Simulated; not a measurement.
This trial cell of Hf2S was written down by chemical analogy (R3m, No. 160). Its size is a guess.

```
CELL_PARAMETERS angstrom
1.68500 0.97284 5.90000
-1.68500 0.97284 5.90000
0.00000 -1.94567 5.90000
ATOMIC_POSITIONS crystal
Hf 0.56670 0.56670 0.56670
Hf 0.76670 0.76670 0.76670
S 0.00000 0.00000 0.00000
```

Theory: DFT PBE, scalar-relativistic, plane waves, PAW. Cutoff 420 eV, Gaussian smearing, Γ-centred meshes. Cell and atoms relax first on a coarse mesh, the cell is then made exact in the group found at 0.06 to 0.08 Å, and last on a converged mesh; the steps can't lower the symmetry of their start. No spin polarisation.

A guess keeps its type if space group and coordination stay and the shape of the cell changes little (axis ratios within about 15 %, angles within 6°); the volume may change.

Question: Does it keep its structure type, or change into something else?

Answer: It keeps its type. The symmetry stays R3m (No. 160). The end has the anti-3R molybdenite type. The volume per atom stays near 19.4 Å³. The shortest distance stays 2.63 Å (Hf–S). The ratio c/a of the conventional cell changes by a factor of 1.03. Counting neighbours within 15 % of an atom's shortest distance, the start has Hf 3, S 6 and the end Hf 3, S 6.

The zero of energy is the elements' standard structures at the same level; no fitted shifts are applied.

Question: At what energy does it end?

Answer: −0.98 eV/atom.

The last run used a 12×12×12 mesh for its 3-atom cell and Gaussian smearing of 0.10 eV. Spin–orbit coupling, which can matter for Hf, is left out. The reference form of S is held partly by dispersion forces, which this level lacks. A structure relaxed within its symmetry needn't be a true minimum. Another cell of the same search, in P6_3/mmc, lies 49 meV/atom lower, so this cell isn't the stable form at this level.

Timing: 3 of the runs behind this (PBE cell relaxation; inputs of 3 to 6 atoms) took 50 s to 4 min of wall time each, on one thread of Arm Neoverse V1. Launch command: `dft run input.yaml --threads 1 --pin off --max-ram 2560MiB --backend cpu --events-out ev --progress --plain --runs-dir out`. The hosts were shared with other jobs. The program was a development build.
